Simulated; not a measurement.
Method: DFT PBE, scalar-relativistic, plane waves, PAW. Cutoff 420 eV, Γ-centred meshes of about 0.25 Å⁻¹ or finer for metals and 0.3 Å⁻¹ for insulators (2π included), Gaussian smearing. No spin polarisation.

Temperature and zero-point effects are left out.

Two relaxed structures of SrTe:

A.

```yaml
crystal:
  lattice:
    - [4.61727, 0.00000, 0.00000]
    - [-2.30864, 3.99868, 0.00000]
    - [0.00000, 0.00000, 8.27632]
  atoms:
    - { symbol: Sr, position: [0.66667, 0.33333, 0.75000] }
    - { symbol: Sr, position: [0.33333, 0.66667, 0.25000] }
    - { symbol: Te, position: [0.00000, 0.00000, 0.50000] }
    - { symbol: Te, position: [0.00000, 0.00000, 0.00000] }
```

B.

```yaml
crystal:
  lattice:
    - [0.00000, 3.35925, 3.35925]
    - [3.35925, 0.00000, 3.35925]
    - [3.35925, 3.35925, 0.00000]
  atoms:
    - { symbol: Sr, position: [0.00000, 0.00000, 0.00000] }
    - { symbol: Te, position: [0.50000, 0.50000, 0.50000] }
```

Question: Which would you expect to be lower, and how large is the difference?

Answer: B is lower, by 107 meV/atom. A has the anti-nickel arsenide type, space group P6_3/mmc (No. 194), 38.2 Å³/atom and a gap of 1.45 eV on its mesh; B has the rock salt type, space group Fm-3m (No. 225), 37.9 Å³/atom and a gap of 1.78 eV. Counting Te atoms around Sr (those within 1.25 times the shortest such distance or 1.15 times the sum of covalent radii, 1.27 where that leaves under three), A and B both have Sr 6. Both come from trial cells of a structure search. The part of the Crystallography Open Database at hand lists SrTe in space group No. 225, among them Fm-3m; no cell here was matched to those entries.

These runs have no spin–orbit coupling, which can matter for Te. Kohn–Sham gaps at this level usually fall short of measured ones. The missing spin–orbit coupling can work the other way here. With atoms moved at random, B came back. A had no clear such test and can be a saddle point.

Wall time of the runs, where recorded: PBE cell relaxation (2 runs, 2 to 4 atoms), 3.8 to 41 s each on one thread; PBE phonon run, 1.7 min on 3 threads. They ran on Intel Xeon 6975P-C (Granite Rapids). Launch command of the longest: `dft run input.yaml --threads 3 --pin off --max-ram 7680MiB --backend cpu --events-out ev --progress --plain --runs-dir out`. This isn't a like-for-like benchmark. The hosts were shared with other jobs. The program was a development build.
